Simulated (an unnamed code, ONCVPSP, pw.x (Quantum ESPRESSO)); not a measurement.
Al (Z = 13): does the ONCV potential hold in the solid?

ONCVPSP 4.0.1 input, shortened (lines: element, Z, core and valence counts, functional; n l f; lmax; l rc ep ncon nbas qcut; lloc lpopt rc5 dvloc0; l nproj debl; icmod fcfact rcfact), PBE, scalar-relativistic:

```
  Al 13.00    3    2        4      upf
    1    0    2.00
    2    0    2.00
    2    1    6.00
    3    0    2.00
    3    1    1.00
    2
    0    2.30    0.00    3    6    2.40
    1    2.50    0.00    4    7    3.20
    2    2.60    0.28    4    8    4.30
    4    5    1.08   -1.00
    0    2    0.60
    1    2    3.20
    2    2    0.50
    0    0.00    0.00
```

Atomic tests: cutoffs needed: 7.6 Ha and 18 Ha (the cutoffs (Ha) at which the residual kinetic energy of the hardest occupied pseudo-wave falls to 1 and 0.1 mHa per electron); ghost test: no bound ghost flagged; GHOST(+) flagged for s at 39.2 eV, d at 56.4 eV; largest excitation error: -3.2 meV (all-electron minus pseudo) for 3s2 3p0, out of 4 test configurations.

Crystal test: fcc Al in pw.x 7.5, no spin, 14³ k-points, Fermi–Dirac smearing 0.01 Ry, cutoffs 45/180 Ry. The reference is all-electron LAPW (unnamed code) with the same functional, mesh and smearing; V0 and B0 come from Birch–Murnaghan fits to the pressures at five volumes. Errors are pseudo minus all-electron; Δ is the rms difference of the E(V) curves that follow from these fits, minima aligned, over ±6 % about the mean V0. Mesh and smearing are coarse, so the numbers serve the comparison and aren't converged zero-temperature values; the lattice is a test structure that the element need not adopt.

| V (Å³/atom) | P all-electron (GPa) | P pseudo (GPa) |
| --- | --- | --- |
| 15.701 | 4.22 | 4.72 |
| 16.114 | 1.87 | 2.38 |
| 16.527 | -0.17 | 0.34 |
| 16.940 | -1.94 | -1.43 |
| 17.353 | -3.46 | -2.96 |

All-electron: a0 = 4.040 Å (V0 = 16.49 Å³/atom), B0 = 76.6 GPa.

Pseudopotential: mean pressure error (GPa): +0.50; a0 (Å): 4.050; a0 error (%): +0.23; B0 error (%): -3.1; Δ (meV/atom): 1.8. The generator flags a localised state at positive energy (s at 39 eV).

At the middle volume, how do free energy and pressure move when the wave cutoff is lowered (ecutrho kept at four times it)?

```csv
cutoff (Ry),shift of F (meV/atom),shift of P (GPa)
20,+22.5,+0.05
27,+17.2,-0.24
36,+2.4,-0.16
```

Input at the middle volume:

```
&control
  calculation='scf', prefix='x', pseudo_dir='./', outdir='./tmp', tstress=.true., disk_io='none'
/
&system
  ibrav=0, nat=1, ntyp=1, ecutwfc=45, ecutrho=180, nbnd=8,
  occupations='smearing', smearing='fd', degauss=0.01
/
&electrons
  conv_thr=1e-09, mixing_beta=0.4, electron_maxstep=70
/
ATOMIC_SPECIES
Al 1.0 Al.UPF
CELL_PARAMETERS angstrom
  0.00000000 2.02172157 2.02172157
  2.02172157 0.00000000 2.02172157
  2.02172157 2.02172157 0.00000000
ATOMIC_POSITIONS crystal
Al 0.0000 0.0000 0.0000
K_POINTS automatic
14 14 14 0 0 0
```

```bash
pw.x < Al.scf.in > Al.scf.out
```

Lines of the output:

```
Message from routine setup:
     using ibrav=0 with symmetry is DISCOURAGED, use correct ibrav instead
     lattice parameter (alat)  =       5.4030  a.u.
     unit-cell volume          =     111.5297 (a.u.)^3
     number of electrons       =         3.00
     number of Kohn-Sham states=            8
     kinetic-energy cutoff     =      45.0000  Ry
     charge density cutoff     =     180.0000  Ry
     scf convergence threshold =      1.0E-09
     Exchange-correlation= PBE
     number of k points=   104  Fermi-Dirac smearing, width (Ry)=  0.0100
     iteration #  1     ecut=    45.00 Ry     beta= 0.40
     total energy              =      -4.15625285 Ry
     estimated scf accuracy    <       0.00639408 Ry
     iteration #  2     ecut=    45.00 Ry     beta= 0.40
     total energy              =      -4.15595629 Ry
     estimated scf accuracy    <       0.00213303 Ry
     iteration #  3     ecut=    45.00 Ry     beta= 0.40
     total energy              =      -4.15599452 Ry
     estimated scf accuracy    <       0.00000295 Ry
     iteration #  4     ecut=    45.00 Ry     beta= 0.40
     c_bands:  1 eigenvalues not converged
     total energy              =      -4.15600508 Ry
     estimated scf accuracy    <       0.00000025 Ry
     iteration #  5     ecut=    45.00 Ry     beta= 0.40
     total energy              =      -4.15600602 Ry
     estimated scf accuracy    <       0.00000003 Ry
     iteration #  6     ecut=    45.00 Ry     beta= 0.40
     total energy              =      -4.15600619 Ry
     estimated scf accuracy    <          7.4E-09 Ry
     iteration #  7     ecut=    45.00 Ry     beta= 0.40
     total energy              =      -4.15600633 Ry
     estimated scf accuracy    <          4.6E-09 Ry
     iteration #  8     ecut=    45.00 Ry     beta= 0.40
     the Fermi energy is     7.8790 ev
!    total energy              =      -4.15600636 Ry
     estimated scf accuracy    <          3.3E-11 Ry
     smearing contrib. (-TS)   =      -0.00208296 Ry
     The total energy is F=E-TS. E is the sum of the following terms:
     one-electron contribution =       2.83936728 Ry
     hartree contribution      =       0.00524358 Ry
     xc contribution           =      -1.59822560 Ry
     ewald contribution        =      -5.40030865 Ry
     convergence has been achieved in   8 iterations
          total   stress  (Ry/bohr**3)                   (kbar)     P=        3.40
     Message from routine punch:
     Nothing written, as per user request (disk_io='none')
```

The run at the middle volume (104 k-points, 8 iterations) took about 13 s on one core of a shared host (Intel(R) Xeon(R) Processor @ 2.60GHz, 24 threads, 31 GiB, load 4).
